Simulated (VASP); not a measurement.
# Si (Fd-3m) in VASP: a series of runs

The runs below take Si through single point, with PBE, LDA.

Everything below comes from runs of VASP 6.6.1. Logs are shortened: lines on timing, memory, paths and dates and some standing lists are left out, and cuts for length are marked.

## Step 1: The structure

Symmetry: Fd-3m, No. 227, cubic system. The conventional cell has a = 5.431 Å, b = 5.431 Å, c = 5.431 Å, α = 90.00°, β = 90.00°, γ = 90.00°. Si (site symmetry -43m) has 4 Si at 2.35 Å as nearest neighbours.

## Step 2: Single point, PBE

The input, INCAR:

```
SYSTEM = Si
ALGO = Normal
EDIFF = 1E-6
ENCUT = 520
GGA = PE
ISIF = 2
ISMEAR = -1
LASPH = .True.
LCHARG = .False.
LREAL = .False.
LWAVE = .False.
NBANDS = 11
NELM = 80
PREC = Accurate
SIGMA = 0.02
```

The input, KPOINTS:

```
k-points
0
Gamma
  20 20 20
  0 0 0
```

The input, POSCAR:

```
Si
1.0
    0.0000000000      2.7155000000      2.7155000000
    2.7155000000      0.0000000000      2.7155000000
    2.7155000000      2.7155000000      0.0000000000
Si
2
Direct
    0.0000000000      0.0000000000      0.0000000000
    0.2500000000      0.2500000000      0.2500000000
```

Potentials or basis: VASP PAW PBE potentials, release 64 (Si).

The run is started by

```sh
$ cat potpaw_PBE.64/Si/POTCAR > POTCAR
$ mpirun -np 1 vasp_std > vasp.out
```

OUTCAR:

```text
SYSTEM = Si
   EDIFF = 1E-6
   ENCUT = 520
   GGA = PE
   ISIF = 2
   ISMEAR = -1
   LASPH = .True.
   LREAL = .False.
   NELM = 80
   PREC = Accurate

 ion  position               nearest neighbor table
   1  0.000  0.000  0.000-   2 2.35   2 2.35   2 2.35   2 2.35
   2  0.250  0.250  0.250-   1 2.35   1 2.35   1 2.35   1 2.35

  LATTYP: Found a face centered cubic cell.
 ALAT       =     5.4310000000

  Lattice vectors:

 A1 = (   0.0000000000,   2.7155000000,   2.7155000000)
 A2 = (   2.7155000000,   0.0000000000,   2.7155000000)
 A3 = (   2.7155000000,   2.7155000000,   0.0000000000)

Analysis of symmetry for initial positions (statically):
=====================================================================
 Subroutine PRICEL returns:
 Original cell was already a primitive cell.

 Routine SETGRP: Setting up the symmetry group for a
 face centered cubic supercell.

 Subroutine GETGRP returns: Found 48 space group operations
 (whereof 24 operations were pure point group operations)
 out of a pool of 48 trial point group operations.

The static configuration has the point symmetry T_d .
 The point group associated with its full space group is O_h .

Analysis of symmetry for dynamics (positions and initial velocities):
=====================================================================
 Subroutine PRICEL returns:
 Original cell was already a primitive cell.

 Routine SETGRP: Setting up the symmetry group for a
 face centered cubic supercell.

 Subroutine GETGRP returns: Found 48 space group operations
 (whereof 24 operations were pure point group operations)
 out of a pool of 48 trial point group operations.

The dynamic configuration has the point symmetry T_d .
 The point group associated with its full space group is O_h .

 Subroutine INISYM returns: Found 48 space group operations
 (whereof 24 operations are pure point group operations),
 and found     1 'primitive' translations

----------------------------------------------------------------------------------------

                                     Primitive cell

  volume of cell :      40.0479

  direct lattice vectors                    reciprocal lattice vectors
     0.000000000  2.715500000  2.715500000    -0.184128153  0.184128153  0.184128153
     2.715500000  0.000000000  2.715500000     0.184128153 -0.184128153  0.184128153
     2.715500000  2.715500000  0.000000000     0.184128153  0.184128153 -0.184128153

  length of vectors
     3.840296929  3.840296929  3.840296929     0.318919316  0.318919316  0.318919316

  position of ions in fractional coordinates (direct lattice)
     0.000000000  0.000000000  0.000000000
     0.250000000  0.250000000  0.250000000

  ion indices of the primitive-cell ions
   primitive index   ion index
                 1           1
                 2           2

----------------------------------------------------------------------------------------

 KPOINTS: k-points

Automatic generation of k-mesh.
 Grid dimensions read from file:
 generate k-points for:   20   20   20

 Generating k-lattice:

  Cartesian coordinates                     Fractional coordinates (reciprocal lattice)
    -0.009206408  0.009206408  0.009206408     0.050000000  0.000000000  0.000000000
     0.009206408 -0.009206408  0.009206408     0.000000000  0.050000000  0.000000000
     0.009206408  0.009206408 -0.009206408     0.000000000  0.000000000  0.050000000

  Length of vectors
     0.015945966  0.015945966  0.015945966

  Shift w.r.t. Gamma in fractional coordinates (k-lattice)
     0.000000000  0.000000000  0.000000000

 Subroutine IBZKPT returns following result:
 ===========================================

 Found    256 irreducible k-points:

 Following reciprocal coordinates:
            Coordinates               Weight
  0.000000  0.000000  0.000000      1.000000
  0.050000  0.000000  0.000000      8.000000
  0.100000  0.000000  0.000000      8.000000
  0.150000  0.000000  0.000000      8.000000
  0.200000  0.000000  0.000000      8.000000
  0.250000  0.000000  0.000000      8.000000
[... 16 lines left out ...]
 -0.400000  0.050000  0.000000     24.000000
 -0.350000  0.050000  0.000000     24.000000
 [... further k-points ...]
   k-points           NKPTS =    256   k-points in BZ     NKDIM =    256   number of bands    NBANDS=     11
   number of dos      NEDOS =    301   number of ions     NIONS =      2
   total plane-waves  NPLWV =  27000
   dimension x,y,z NGX =    30 NGY =   30 NGZ =   30
   dimension x,y,z NGXF=    60 NGYF=   60 NGZF=   60
   ions per type =               2
   NGX,Y,Z   is equivalent  to a cutoff of  12.99, 12.99, 12.99 a.u.
   NGXF,Y,Z  is equivalent  to a cutoff of  25.97, 25.97, 25.97 a.u.
 SYSTEM =  Si
   PREC   = accura    normal or accurate (medium, high low for compatibility)
   ISTART =      0    job   : 0-new  1-cont  2-samecut
   ICHARG =      2    charge: 1-file 2-atom 10-const
   ISPIN  =      1    spin polarized calculation?
   LNONCOLLINEAR =      F non collinear calculations
   LSORBIT =      F    spin-orbit coupling
   LASPH  =      T    aspherical Exc in radial PAW
   ENCUT  =  520.0 eV  38.22 Ry    6.18 a.u.   7.14  7.14  7.14*2*pi/ulx,y,z
   NELM   =     80;   NELMIN=  2; NELMDL= -5     # of ELM steps
   EDIFF  = 0.1E-05   stopping-criterion for ELM
   LREAL  =      F    real-space projection
   EDIFFG = 0.1E-04   stopping-criterion for IOM
   NSW    =      0    number of steps for IOM
   IBRION =     -1    ionic relax: 0-MD 1-quasi-New 2-CG
   NFREE  =      0    steps in history (QN), initial steepest desc. (CG)
   ISIF   =      2    stress and relaxation
   ISYM   =      2    0-nonsym 1-usesym 2-fastsym
   POTIM  = 0.5000    time-step for ionic-motion
   TEBEG  =    0.0;   TEEND  =   0.0 temperature during run
   PSTRESS=    0.0 pullay stress
   NELECT =       8.0000    total number of electrons
   NUPDOWN=      -1.0000    fix difference up-down
   EMIN   =  10.00;   EMAX   =-10.00  energy-range for DOS
   EFERMI =   0.00;   METHOD = LEGACY
   ISMEAR =    -1;   SIGMA  =   0.02  broadening in eV -4-tet -1-fermi 0-gaus
   EFERMI_NEDOS =   21; number of points for ismear=-14 and -15
   IALGO  =     38    algorithm
   IMIX   =      4    mixing-type and parameters
     AMIX     =   0.40;   BMIX     =  1.00
     AMIX_MAG =   1.60;   BMIX_MAG =  1.00
  volume/ion in A,a.u.               =      20.02       135.13
  Fermi-wavevector in a.u.,A,eV,Ry     =   0.956999  1.808467 12.460868  0.915848
  Thomas-Fermi vector in A             =   2.085978
   LORBIT       =      0    0 simple, 1 ext, 2 COOP (PROOUT), +10 PAW based schemes
   GGA     = PE    functional components
   LHFCALC =     F    Hartree Fock is set to
   AEXX    =    0.0000 exact exchange contribution
   IVDW    =     0    specifies the selected vdW correction
   LEPSILON=     F    determine dielectric tensor
   LRPA    =     F    only Hartree local field effects (RPA)
 non-spin polarized calculation
  energy-cutoff  :      520.00
  volume of cell :       40.05
 maximum number of plane-waves:      1091
 NGX is ok and might be reduce to    30
   NGX = 15   NGY = 15   NGZ = 15

 number of electron       8.0000000 magnetization

 Free energy of the ion-electron system (eV)
  ---------------------------------------------------
  ext. energy  EPLUGINS =         0.00000000
  ---------------------------------------------------
  free energy    TOTEN  =       -10.84495071 eV

  energy without entropy =      -10.84495071  energy(sigma->0) =      -10.84495071

 E-fermi :   6.1087     XC(G=0):  -9.4088

 val. band max:        5.8236895345   @ k =   0.0000   0.0000   0.0000
 cond. band min:       6.4059694271   @ k =   0.4000   0.4000   0.0000
 fundamental gap:      0.5822798926
 Fermi energy:         6.1086927783

 k-point     1 :       0.0000    0.0000    0.0000
  band No.  band energies     occupation
      1      -6.1324      2.00000
      2       5.8237      2.00000
      3       5.8237      2.00000
      4       5.8237      2.00000
      5       8.3896      0.00000
      6       8.3896      0.00000
      7       8.3896      0.00000
      8       9.1955      0.00000
      9      13.5440      0.00000
     10      13.5440      0.00000
     11      13.7827      0.00000

 k-point     2 :       0.0500    0.0000    0.0000
  band No.  band energies     occupation
      1      -6.0996      2.00000
      2       5.4667      2.00000
      3       5.7685      2.00000
      4       5.7685      2.00000
      5       8.4493      0.00000
      6       8.4705      0.00000
      7       8.4705      0.00000
      8       9.4360      0.00000
      9      13.4337      0.00000
     10      13.4337      0.00000
     11      13.9270      0.00000

 k-point     3 :       0.1000    0.0000    0.0000
  band No.  band energies     occupation
      1      -6.0015      2.00000
      2       4.6800      2.00000
      3       5.6257      2.00000
      4       5.6257      2.00000
      5       8.4005      0.00000
      6       8.6815      0.00000
      7       8.6815      0.00000
      8      10.1170      0.00000
      9      13.1879      0.00000
     10      13.1879      0.00000
     11      14.3206      0.00000
[... 267 lines left out ...]
 k-point    23 :      -0.4000    0.0500    0.0000
  band No.  band energies     occupation
      1      -4.1070      2.00000
      2      -0.6207      2.00000
      3       4.3479      2.00000
      4       4.7037      2.00000
      5       7.6489      0.00000
      6       9.2494      0.00000
      7       9.2553      0.00000
      8      13.6997      0.00000
      9      14.5930      0.00000
     10      15.2239      0.00000
     11      16.7077      0.00000

 k-point    24 :      -0.3500    0.0500    0.0000
  band No.  band energies     occupation
      1      -4.4743      2.00000
      2       0.0105      2.00000
      3       4.3891      2.00000
      4       4.8263      2.00000
      5       7.7341      0.00000
      6       9.2686      0.00000
      7       9.3696      0.00000
      8      13.5578      0.00000
      9      13.7828      0.00000
     10      14.7150      0.00000
     11      15.8181      0.00000

 [... further k-points ...]

------------------------ aborting loop because EDIFF is reached ----------------------------------------

  FORCE on cell =-STRESS in cart. coord.  units (eV):
  Direction    XX          YY          ZZ          XY          YZ          ZX
  --------------------------------------------------------------------------------------
  -------------------------------------------------------------------------------------
  Total        0.4822281      0.4822281      0.4822281      0.0000000      0.0000000      0.0000000
  in kB       19.2922856     19.2922856     19.2922856      0.0000000      0.0000000      0.0000000
  external PRESSURE =      19.2922856 kB  Pullay stress =       0.0000000 kB

 VOLUME and BASIS-vectors are now :
 -----------------------------------------------------------------------------
  energy-cutoff  :      520.00
  volume of cell :       40.05
      direct lattice vectors                 reciprocal lattice vectors
     0.000000000  2.715500000  2.715500000    -0.184128153  0.184128153  0.184128153
     2.715500000  0.000000000  2.715500000     0.184128153 -0.184128153  0.184128153
     2.715500000  2.715500000  0.000000000     0.184128153  0.184128153 -0.184128153

 POSITION                                       TOTAL-FORCE (eV/Angst)
 -----------------------------------------------------------------------------------
      0.00000      0.00000      0.00000         0.000000      0.000000     -0.000000
      1.35775      1.35775      1.35775        -0.000000     -0.000000      0.000000
 -----------------------------------------------------------------------------------
    total drift:                               -0.000000     -0.000000     -0.000000

  FREE ENERGIE OF THE ION-ELECTRON SYSTEM (eV)
  ---------------------------------------------------
  free  energy   TOTEN  =       -10.8449507117 eV

  energy  without entropy=      -10.8449507112  energy(sigma->0) =      -10.84495071
```

It took 66 s on 1 thread of Intel Xeon Platinum 8488C (Sapphire Rapids), shared host; peak memory 0.22 GiB.

Results:

```
Free energy            : -10.8450 eV
Pressure               : 1.9 GPa
Band gap on the k mesh : 0.58 eV, indirect (least direct gap 2.57 eV)
```

A k mesh can miss the band edges.

## Step 3: Single point, LDA

Edit INCAR of step 2 so:

```diff
@@ -4,3 +4,3 @@
 ENCUT = 520
-GGA = PE
+GGA = CA
 ISIF = 2
```

KPOINTS is that of step 2.

POSCAR is that of step 2.

Potentials or basis: VASP PAW LDA potentials, release 64 (Si).

The run is started by

```sh
$ cat potpaw_LDA.64/Si/POTCAR > POTCAR
$ mpirun -np 1 vasp_std > vasp.out
```

OUTCAR:

```text
SYSTEM = Si
   EDIFF = 1E-6
   ENCUT = 520
   GGA = CA
   ISIF = 2
   ISMEAR = -1
   LASPH = .True.
   LREAL = .False.
   NELM = 80
   PREC = Accurate

 ion  position               nearest neighbor table
   1  0.000  0.000  0.000-   2 2.35   2 2.35   2 2.35   2 2.35
   2  0.250  0.250  0.250-   1 2.35   1 2.35   1 2.35   1 2.35

  LATTYP: Found a face centered cubic cell.
 ALAT       =     5.4310000000

  Lattice vectors:

 A1 = (   0.0000000000,   2.7155000000,   2.7155000000)
 A2 = (   2.7155000000,   0.0000000000,   2.7155000000)
 A3 = (   2.7155000000,   2.7155000000,   0.0000000000)

Analysis of symmetry for initial positions (statically):
=====================================================================
 Subroutine PRICEL returns:
 Original cell was already a primitive cell.

 Routine SETGRP: Setting up the symmetry group for a
 face centered cubic supercell.

 Subroutine GETGRP returns: Found 48 space group operations
 (whereof 24 operations were pure point group operations)
 out of a pool of 48 trial point group operations.

The static configuration has the point symmetry T_d .
 The point group associated with its full space group is O_h .
[... 174 lines left out ...]
      3       5.7677      1.99998
      4       5.7677      1.99998
      5       8.2919      0.00000
      6       8.2919      0.00000
      7       8.2919      0.00000
      8       8.9749      0.00000
      9      13.4447      0.00000
     10      13.4954      0.00000
     11      13.4954      0.00000
[... 309 lines left out ...]
 k-point    24 :      -0.3500    0.0500    0.0000
  band No.  band energies     occupation
      1      -4.5278      2.00000
      2      -0.0653      2.00000
      3       4.3271      2.00000
      4       4.7717      2.00000
      5       7.5737      0.00000
      6       9.1646      0.00000
      7       9.2616      0.00000
      8      13.3354      0.00000
      9      13.6831      0.00000
     10      14.5311      0.00000
     11      15.6105      0.00000

 [... further k-points ...]

------------------------ aborting loop because EDIFF is reached ----------------------------------------

  FORCE on cell =-STRESS in cart. coord.  units (eV):
  Direction    XX          YY          ZZ          XY          YZ          ZX
  --------------------------------------------------------------------------------------
  -------------------------------------------------------------------------------------
  Total       -0.3646271     -0.3646271     -0.3646271     -0.0000000      0.0000000     -0.0000000
  in kB      -14.5874744    -14.5874744    -14.5874744     -0.0000000      0.0000000     -0.0000000
  external PRESSURE =     -14.5874744 kB  Pullay stress =       0.0000000 kB

 VOLUME and BASIS-vectors are now :
 -----------------------------------------------------------------------------
  energy-cutoff  :      520.00
  volume of cell :       40.05
      direct lattice vectors                 reciprocal lattice vectors
     0.000000000  2.715500000  2.715500000    -0.184128153  0.184128153  0.184128153
     2.715500000  0.000000000  2.715500000     0.184128153 -0.184128153  0.184128153
     2.715500000  2.715500000  0.000000000     0.184128153  0.184128153 -0.184128153

 POSITION                                       TOTAL-FORCE (eV/Angst)
 -----------------------------------------------------------------------------------
      0.00000      0.00000      0.00000         0.000000      0.000000      0.000000
      1.35775      1.35775      1.35775        -0.000000     -0.000000     -0.000000
 -----------------------------------------------------------------------------------
    total drift:                               -0.000000     -0.000000     -0.000000

  FREE ENERGIE OF THE ION-ELECTRON SYSTEM (eV)
  ---------------------------------------------------
  free  energy   TOTEN  =       -11.9171182842 eV

  energy  without entropy=      -11.9171182776  energy(sigma->0) =      -11.91711828
```

Wall time 55 s (1 thread of Intel Xeon Platinum 8488C (Sapphire Rapids), shared host); peak memory 0.2 GiB.

What came out:

* Free energy: -11.9171 eV
* Pressure: -1.5 GPa
* Band gap on the k mesh: 0.48 eV, indirect (least direct gap 2.52 eV)

Levels at points of the mesh, in eV from the valence-band top:
```tsv
k point	band 1	band 2	band 3	band 4	band 5	band 6	band 7	band 8	band 9
(0.00, 0.00, 0.00)	-11.96	0.00	0.00	0.00	2.52	2.52	2.52	3.21	7.68
(0.50, 0.00, 0.00)	-9.62	-6.99	-1.19	-1.19	1.43	3.29	3.29	7.52	10.52
(0.50, 0.50, 0.00)	-7.81	-7.81	-2.85	-2.85	0.60	0.60	9.98	9.98	10.92
```

A k mesh can miss the band edges.
